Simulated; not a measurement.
**Is this Ga4SbAs3 stable against decomposition?**

The calculation used DFT PBE, scalar-relativistic, plane waves, PAW. All cells share a 420 eV cutoff and Γ-centred k meshes spaced at most about 0.3 Å⁻¹ (about 0.25 or finer for metals, 2π included). No spin polarisation.

Formation energies are uncorrected and refer to the elements' standard structures at the same level.

These are static total energies at zero pressure. The k mesh leaves some 4 meV/atom of noise in the energy of each metallic cell. Spin–orbit coupling, which can matter for Sb, is left out. The reference form of As is held partly by dispersion forces, which this level lacks.

The competitors are the elements and 8 reference phases of this chemical system (from databases or known types: Ga2SbAs, Ga3As, Ga3Sb, GaAs, GaSb, GaSb3, GaSbAs2, SbAs), relaxed at the same level; other known phases may be missing.

The candidate was reached from: Sb and As ordered on zinc blende sites.

```
CELL_PARAMETERS angstrom
5.86765 0.00000 0.00000
0.00000 5.86765 0.00000
0.00000 0.00000 5.86765
ATOMIC_POSITIONS crystal
Ga 0.24179 0.75821 0.75821
Ga 0.24179 0.24179 0.24179
Ga 0.75821 0.75821 0.24179
Ga 0.75821 0.24179 0.75821
Sb 0.50000 0.50000 0.50000
As 0.00000 0.50000 0.00000
As 0.00000 0.00000 0.50000
As 0.50000 0.00000 0.00000
```

Problem. Where does it stand against these competitors?

Solution. Not stable. Its formation energy is -0.281 eV/atom. The lowest competing mixture at this composition is this:

```
phase      space group  source  share of atoms  ΔE_f (eV/atom)
 GaAs  F-43m (No. 216)     COD          0.7500          -0.352
 GaSb  F-43m (No. 216)     COD          0.2500          -0.166
```

The mixture lies at -0.305 eV/atom, and the candidate lies 24 meV/atom above it (25 meV/atom from unrounded values). The candidate matches no cell in the subsets of the Crystallography Open Database and the Materials Project at hand. That margin is within the range where metastable phases are often made. Checks: no imaginary mode at Γ (other wave vectors untested).
